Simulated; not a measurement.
Geometry optimisation: input, command and trajectory.

```yaml
crystal:
  lattice:
    - [1.5166059322, 0.8756128432, 5.8720686108]
    - [-1.5166059322, 0.8756128432, 5.8720686108]
    - [0.0, -1.7512256864, 5.8720686108]
  atoms:
    - { symbol: Ti, position: [0.7484, 0.7484, 0.7484] }
    - { symbol: Ti, position: [0.5849, 0.5849, 0.5849] }
    - { symbol: S, position: [0.0, 0.0, 0.0] }
basis:
  ecutwfc: 420
kpoints:
  mp_grid: { grid: [6, 6, 6] }
hamiltonian:
  xc: pbe
scf:
  occupations: { method: gaussian, width: 0.1 }
  lower_state_search: "off"
output:
  forces: true
  stress: true
  eigenvalues: true
relax:
  adjacent_minimum: "off"
  f_tol: 0.04
  max_steps: 70
  cell: { stress_tol: 0.4 }
```

```bash
dft run input.yaml --threads 1 --pin off --max-ram 2560MiB --backend cpu --events-out ev --progress --plain --runs-dir out
```

All numbers below come from an electronic-structure code, DFT PBE, scalar-relativistic, plane waves, PAW.

Of 7 frames 7 are shown, positions in Å and forces in eV/Å; the SCF threshold varies from step to step. Steps run on the plane waves of an earlier cell, with a Pulay correction in the pressure. The basis is chosen afresh for the last frame, the zero of the energies, and at times for earlier ones too; energy and pressure step there, also at an unchanged geometry.

```xyz
3
Lattice="1.5166 0.8756 5.8721 -1.5166 0.8756 5.8721 0.0000 -1.7512 5.8721" Properties=species:S:1:pos:R:3:forces:R:3 pbc="T T T" step=1 free_energy_over_end_meV_per_atom=425.31 pressure_GPa=21.48
Ti    0.0000    0.0000   13.1840    0.0000    0.0000    3.8295
Ti    0.0000    0.0000   10.3037    0.0000    0.0000   -4.0788
S     0.0000    0.0000    0.0000    0.0000    0.0000    0.2493
3
Lattice="1.5381 0.8880 5.5895 -1.5381 0.8880 5.5895 0.0000 -1.7760 5.5895" Properties=species:S:1:pos:R:3:forces:R:3 pbc="T T T" step=2 free_energy_over_end_meV_per_atom=94.76 pressure_GPa=10.91
Ti    0.0000    0.0000   12.7292    0.0000    0.0000    1.6637
Ti    0.0000    0.0000    9.6244    0.0000    0.0000   -1.7908
S     0.0000    0.0000    0.0037    0.0000    0.0000    0.1271
3
Lattice="1.5826 0.9137 5.3688 -1.5826 0.9137 5.3688 0.0000 -1.8275 5.3688" Properties=species:S:1:pos:R:3:forces:R:3 pbc="T T T" step=3 free_energy_over_end_meV_per_atom=14.70 pressure_GPa=5.56
Ti    0.0000    0.0000   12.3307    0.0000    0.0000    0.1217
Ti    0.0000    0.0000    9.1371    0.0000    0.0000   -0.1648
S     0.0000    0.0000    0.0069    0.0000    0.0000    0.0431
3
Lattice="1.5938 0.9202 5.5225 -1.5938 0.9202 5.5225 0.0000 -1.8404 5.5225" Properties=species:S:1:pos:R:3:forces:R:3 pbc="T T T" step=4 free_energy_over_end_meV_per_atom=2.14 pressure_GPa=-0.45
Ti    0.0000    0.0000   12.6687    0.0000    0.0000    0.2211
Ti    0.0000    0.0000    9.4117    0.0000    0.0000   -0.2317
S     0.0000    0.0000    0.0090    0.0000    0.0000    0.0105
3
Lattice="1.5887 0.9172 5.5229 -1.5887 0.9172 5.5229 0.0000 -1.8345 5.5229" Properties=species:S:1:pos:R:3:forces:R:3 pbc="T T T" step=5 free_energy_over_end_meV_per_atom=0.26 pressure_GPa=0.00
Ti    0.0000    0.0000   12.6864    0.0000    0.0000    0.0479
Ti    0.0000    0.0000    9.3953    0.0000    0.0000   -0.0587
S     0.0000    0.0000    0.0093    0.0000    0.0000    0.0109
3
Lattice="1.5857 0.9155 5.5352 -1.5857 0.9155 5.5352 0.0000 -1.8310 5.5352" Properties=species:S:1:pos:R:3:forces:R:3 pbc="T T T" step=6 free_energy_over_end_meV_per_atom=0.11 pressure_GPa=0.04
Ti    0.0000    0.0000   12.7197    0.0000    0.0000   -0.0043
Ti    0.0000    0.0000    9.4108    0.0000    0.0000   -0.0010
S     0.0000    0.0000    0.0098    0.0000    0.0000    0.0053
3
Lattice="1.5857 0.9155 5.5352 -1.5857 0.9155 5.5352 0.0000 -1.8310 5.5352" Properties=species:S:1:pos:R:3:forces:R:3 pbc="T T T" step=7 free_energy_over_end_meV_per_atom=0.00 pressure_GPa=0.06
Ti    0.0000    0.0000   12.7197    0.0000    0.0000   -0.0046
Ti    0.0000    0.0000    9.4108    0.0000    0.0000   -0.0007
S     0.0000    0.0000    0.0098    0.0000    0.0000    0.0053
```

The start puts this composition into another compound's structure type, which needn't suit it. At the end the space group is R3m (tolerance 0.05 Å).

Time: 33 s on 1 thread of AMD EPYC 7R43 64-Core Processor (Zen 3), on a shared host, peak memory 0.4 GiB.

The k mesh is coarse.